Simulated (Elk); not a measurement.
# A metal with nuclear charge 74.78 (W–Re)

The nuclei carry fractional charges, and the cell as many electrons: an alchemical model of alloying.

Elk 11.2.3 (with local patches), all-electron APW+lo, PBE, scalar-relativistic bands, R·Kmax = 7.5, lmax = 8, energies extrapolated to zero smearing, Fermi–Dirac smearing of 0.054 eV, spheres of 2.43 bohr, meshes bcc 17×17×17, fcc 17×17×17, hcp 16×16×9; all structures at 15.22 Å³/atom, hcp at c/a = 1.62. For eight real non-magnetic metals such differences agreed with a second LAPW code within 2 meV/atom on the same meshes, but the meshes themselves leave up to 10 meV/atom. N(EF) comes from the interpolated density of states. The volume was set, not relaxed.

```json
{"structure": "bcc", "E − E(bcc, no spin) (meV/atom)": "0.0", "N(EF), interpolated DOS (states/eV/atom)": "0.93"}
{"structure": "fcc", "E − E(bcc, no spin) (meV/atom)": "?", "N(EF), interpolated DOS (states/eV/atom)": "0.75"}
{"structure": "hcp", "E − E(bcc, no spin) (meV/atom)": "?", "N(EF), interpolated DOS (states/eV/atom)": "0.98"}
```

Problem. Fill in "E − E(bcc, no spin) (meV/atom)" for the row "hcp".

Solution. -83.3.

Problem. Fill in "E − E(bcc, no spin) (meV/atom)" for the row "fcc".

Solution. -85.7.

Timing: 3 timed runs behind this needed 22 to 52 s of wall time each, on one thread of Arm Neoverse V2. Launch command: `OMP_NUM_THREADS=1 elk`. The hosts were shared with other jobs, which can slow a run.
